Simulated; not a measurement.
Computed with DFT PBE, scalar-relativistic, plane waves, PAW. All cells share a 420 eV cutoff and Γ-centred k meshes spaced at most about 0.3 Å⁻¹ (about 0.25 or finer for metals, 2π included). No spin polarisation.

These are static total energies at zero pressure.

Question: Order these relaxed structures of Sn₂Ge₃ by energy, lowest first, with the energy over the lowest of them.
A.

```
CELL_PARAMETERS angstrom
4.20650 0.00000 0.00000
0.00000 4.20650 0.00000
0.00000 0.00000 7.07671
ATOMIC_POSITIONS crystal
Sn 0.00000 0.50000 0.50000
Sn 0.50000 0.00000 0.50000
Ge 0.50000 0.50000 0.82283
Ge 0.50000 0.50000 0.17717
Ge 0.00000 0.00000 0.00000
```

B.

```
CELL_PARAMETERS angstrom
4.23137 0.00000 0.00000
0.00000 4.23137 0.00000
0.00000 0.00000 7.17119
ATOMIC_POSITIONS crystal
Sn 0.00000 0.50000 0.58607
Sn 0.50000 0.00000 0.58607
Ge 0.00000 0.50000 0.98383
Ge 0.50000 0.00000 0.98383
Ge 0.00000 0.00000 0.21941
```

Answer: B (0 meV/atom), A (151 meV/atom). Forms: B P4mm; A P4/mmm. Counting Ge atoms around Sn (those within 1.25 times the shortest such distance or 1.15 times the sum of covalent radii; a plus sign parts nearer from farther groups; the shortest distance is added where it is long for a bond): B has Sn 1+2; A has Sn 4 from 3.1 Å. Both come from invented guesses. The lowest form computed isn't among them: it has the tetradymite type, space group R-3m (No. 166), 23.7 Å³/atom and lies 87 meV/atom below the best shown. Even the lowest of the cells shown lies +0.25 eV/atom against the elements.

Cells relaxed within their symmetry can be saddle points. Some candidate types were left out of the draw beforehand, so a known form may be missing.
